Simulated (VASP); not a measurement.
# CaO in VASP: work function with PBE

Aim: the work function of CaO with PBE.

All numbers are computed with VASP 6.6.1; they aren't measurements. Logs are shortened: lines on timing, memory, paths and dates and some standing lists are left out, and cuts for length are marked.

**1. The structure**

The cell holds a slab with vacuum, 8 atoms: a = 3.421 Å, b = 3.421 Å, c = 29.257 Å, α = 90.00°, β = 90.00°, γ = 90.00°.

The cell was built by a generator and needn't be a form met in nature.

**2. Work function, PBE**

INCAR reads:

```
SYSTEM = CaO
ALGO = Normal ; DIPOL = 0.5 0.5 0.500
EDIFF = 1E-6 ; ENCUT = 520
GGA = PE ; IDIPOL = 3
ISIF = 2 ; ISMEAR = 0
KPAR = 2 ; LASPH = .TRUE.
LCHARG = .TRUE. ; LDIPOL = .TRUE.
LREAL = .FALSE. ; LVACPOTAV = .TRUE.
LVHAR = .TRUE. ; LWAVE = .FALSE.
NELM = 60 ; PREC = Accurate
SIGMA = 0.03
```

KPOINTS reads:

```
k-points
0
G
  8 8 1
  0 0 0
```

POSCAR reads:

```
CaO                                     
1.0
    3.4209260200      0.0000000000      0.0000000000
    0.0000000000      3.4209260200      0.0000000000
    0.0000000000      0.0000000000     29.2568800000
  Ca              O             
     4     4
Direct
     1.0000000000000000    1.0000000000000000    0.3770322421490684
     0.5000000000000000    0.5000000000000000    0.4585506221905303
     1.0000000000000000    0.0000000000000000    0.5414493778094696
     0.5000000000000000    0.5000000000000000    0.6229677578509315
     0.5000000000000000    0.5000000000000000    0.3776509182544752
     1.0000000000000000    0.0000000000000000    0.4580953682461688
     0.5000000000000000    0.5000000000000000    0.5419046317538314
     1.0000000000000000    1.0000000000000000    0.6223490817455248
```

Potentials or basis: VASP PAW PBE potentials, release 64 (Ca_sv, O).

Started as:

```bash
$ cat potpaw_PBE.64/Ca_sv/POTCAR potpaw_PBE.64/O/POTCAR > POTCAR
$ mpirun -np 2 vasp_std > vasp.out
```

OUTCAR:

```text
SYSTEM = CaO
   EDIFF = 1E-6
   ENCUT = 520
   GGA = PE
   ISIF = 2
   ISMEAR = 0
   LASPH = .TRUE.
   LREAL = .FALSE.
   NELM = 60
   PREC = Accurate

 ion  position               nearest neighbor table
   1  0.000  0.000  0.377-   6 2.37   5 2.42   5 2.42   5 2.42   5 2.42
   2  0.500  0.500  0.459-   5 2.37   6 2.42   6 2.42   6 2.42   6 2.42   7 2.44
   3  0.000  0.000  0.541-   8 2.37   7 2.42   7 2.42   7 2.42   7 2.42   6 2.44
   4  0.500  0.500  0.623-   7 2.37   8 2.42   8 2.42   8 2.42   8 2.42
   5  0.500  0.500  0.378-   2 2.37   1 2.42   1 2.42   1 2.42   1 2.42
   6  0.000  0.000  0.458-   1 2.37   2 2.42   2 2.42   2 2.42   2 2.42   3 2.44
   7  0.500  0.500  0.542-   4 2.37   3 2.42   3 2.42   3 2.42   3 2.42   2 2.44
   8  0.000  0.000  0.622-   3 2.37   4 2.42   4 2.42   4 2.42   4 2.42

  LATTYP: Found a simple tetragonal cell.
 ALAT       =     3.4209260200
 C/A-ratio  =     8.5523275946

  Lattice vectors:

 A1 = (   3.4209260200,   0.0000000000,   0.0000000000)
 A2 = (   0.0000000000,   3.4209260200,   0.0000000000)
 A3 = (   0.0000000000,   0.0000000000,  29.2568800000)

Analysis of symmetry for initial positions (statically):
=====================================================================
 Subroutine PRICEL returns:
 Original cell was already a primitive cell.

 Routine SETGRP: Setting up the symmetry group for a
 simple tetragonal supercell.

 Subroutine GETGRP returns: Found 16 space group operations
 (whereof  8 operations were pure point group operations)
 out of a pool of 16 trial point group operations.

The static configuration has the point symmetry C_4v.
 The point group associated with its full space group is D_4h.

Analysis of symmetry for dynamics (positions and initial velocities):
=====================================================================
 Subroutine PRICEL returns:
 Original cell was already a primitive cell.

 Routine SETGRP: Setting up the symmetry group for a
 simple tetragonal supercell.

 Subroutine GETGRP returns: Found 16 space group operations
 (whereof  8 operations were pure point group operations)
 out of a pool of 16 trial point group operations.

The dynamic configuration has the point symmetry C_4v.
 The point group associated with its full space group is D_4h.

 Subroutine INISYM returns: Found 16 space group operations
 (whereof  8 operations are pure point group operations),
 and found     1 'primitive' translations

[... 103 lines left out ...]
   ISYM   =      2    0-nonsym 1-usesym 2-fastsym
   POTIM  = 0.5000    time-step for ionic-motion
   TEBEG  =    0.0;   TEEND  =   0.0 temperature during run
   PSTRESS=    0.0 pullay stress
   NELECT =      64.0000    total number of electrons
   NUPDOWN=      -1.0000    fix difference up-down
   EMIN   =  10.00;   EMAX   =-10.00  energy-range for DOS
   EFERMI =   0.00;   METHOD = LEGACY
   ISMEAR =     0;   SIGMA  =   0.03  broadening in eV -4-tet -1-fermi 0-gaus
   EFERMI_NEDOS =   21; number of points for ismear=-14 and -15
   IALGO  =     38    algorithm
   IMIX   =      4    mixing-type and parameters
     AMIX     =   0.40;   BMIX     =  1.00
     AMIX_MAG =   1.60;   BMIX_MAG =  1.00
  volume/ion in A,a.u.               =      42.80       288.82
  Fermi-wavevector in a.u.,A,eV,Ry     =   0.936044  1.768867 11.921136  0.876179
  Thomas-Fermi vector in A             =   2.063014
   LORBIT       =      0    0 simple, 1 ext, 2 COOP (PROOUT), +10 PAW based schemes
   GGA     = PE    functional components
   LHFCALC =     F    Hartree Fock is set to
   AEXX    =    0.0000 exact exchange contribution
   IVDW    =     0    specifies the selected vdW correction
   LEPSILON=     F    determine dielectric tensor
   LRPA    =     F    only Hartree local field effects (RPA)
 non-spin polarized calculation
 Gauss-broadening in eV      SIGMA  =   0.03
  energy-cutoff  :      520.00
  volume of cell :      342.39
 maximum number of plane-waves:      9280
 NGX is ok and might be reduce to    28
   NGX = 13   NGY = 13   NGZ =109

 number of electron      63.9999990 magnetization

 dipolmoment           0.000000      0.000000     -0.000000 electrons x Angstroem

 Free energy of the ion-electron system (eV)
  ---------------------------------------------------
  ext. energy  EPLUGINS =         0.00000000
  ---------------------------------------------------
  free energy    TOTEN  =       -50.29071350 eV

  energy without entropy =      -50.29071350  energy(sigma->0) =      -50.29071350

 E-fermi :  -1.7441     XC(G=0):  -3.9196

 val. band max:       -1.9195106960   @ k =   0.0000   0.0000   0.0000
 cond. band min:       0.9691580939   @ k =   0.0000   0.0000   0.0000
 fundamental gap:      2.8886687898
 Fermi energy:        -1.7440818579

 k-point     1 :       0.0000    0.0000    0.0000
  band No.  band energies     occupation
      1     -40.0934      2.00000
      2     -40.0931      2.00000
      3     -39.6737      2.00000
      4     -39.6136      2.00000
      5     -21.4028      2.00000
      6     -21.3777      2.00000
[... 604 lines left out ...]
     37       4.5094      0.00000
     38       4.5094      0.00000

------------------------ aborting loop because EDIFF is reached ----------------------------------------

  FORCE on cell =-STRESS in cart. coord.  units (eV):
  Direction    XX          YY          ZZ          XY          YZ          ZX
  --------------------------------------------------------------------------------------
  -------------------------------------------------------------------------------------
  Total       -2.7762999     -2.7762999     -0.1364823      0.0000000     -0.0000000     -0.0000000
  in kB      -12.9915683    -12.9915683     -0.6386627      0.0000000     -0.0000000     -0.0000000
  external PRESSURE =      -8.8739331 kB  Pullay stress =       0.0000000 kB

 VOLUME and BASIS-vectors are now :
 -----------------------------------------------------------------------------
  energy-cutoff  :      520.00
  volume of cell :      342.39
      direct lattice vectors                 reciprocal lattice vectors
     3.420926020  0.000000000  0.000000000     0.292318511  0.000000000  0.000000000
     0.000000000  3.420926020  0.000000000     0.000000000  0.292318511  0.000000000
     0.000000000  0.000000000 29.256880000     0.000000000  0.000000000  0.034179995

 POSITION                                       TOTAL-FORCE (eV/Angst)
 -----------------------------------------------------------------------------------
      0.00000      0.00000     11.03079        -0.000000     -0.000000     -0.000614
      1.71046      1.71046     13.41576         0.000000      0.000000     -0.009383
      0.00000      0.00000     15.84112        -0.000000     -0.000000      0.009383
      1.71046      1.71046     18.22609        -0.000000     -0.000000      0.000614
      1.71046      1.71046     11.04889        -0.000000     -0.000000      0.004116
      0.00000      0.00000     13.40244         0.000000      0.000000      0.005975
      1.71046      1.71046     15.85444        -0.000000      0.000000     -0.005975
      0.00000      0.00000     18.20799        -0.000000      0.000000     -0.004116
 -----------------------------------------------------------------------------------
    total drift:                                0.000000      0.000000      0.000000

  FREE ENERGIE OF THE ION-ELECTRON SYSTEM (eV)
  ---------------------------------------------------
  free  energy   TOTEN  =       -50.2907134951 eV

  energy  without entropy=      -50.2907134951  energy(sigma->0) =      -50.29071350

 vacuum level on the upper side and lower side of the slab         2.119         2.119
```

Run time: 2.8 min. Hardware: 2 MPI ranks of Intel Xeon Platinum 8488C (Sapphire Rapids), shared host; peak memory 0.51 GiB.

Results:

| Property | Result |
| --- | --- |
| Free energy | -50.2907 eV |
| Largest force | 0.009 eV/Å |
| Band gap on the k mesh | 2.89 eV, direct |
| Ionisation potential of the upper face | 4.04 eV |

Forces on the atoms (eV/Å):
```
Ca   0.000  0.000 -0.001
Ca   0.000  0.000 -0.009
Ca   0.000  0.000  0.009
Ca   0.000  0.000  0.001
O    0.000  0.000  0.004
O    0.000  0.000  0.006
O    0.000  0.000 -0.006
O    0.000  0.000 -0.004
```

Levels at points of the mesh, in eV from the valence-band top:
```tsv
k point	band 29	band 30	band 31	band 32	band 33	band 34	band 35	band 36
(0.00, 0.00, 0.00)	-0.05	-0.05	0.00	0.00	2.89	3.03	3.68	4.09
(0.50, 0.00, 0.00)	-0.96	-0.96	-0.78	-0.78	5.30	5.30	5.88	5.88
(0.50, 0.50, 0.00)	-0.51	-0.51	-0.33	-0.33	3.94	3.94	5.00	5.00
```

A hybrid or GW would open this gap; PBE tends to underestimate it.
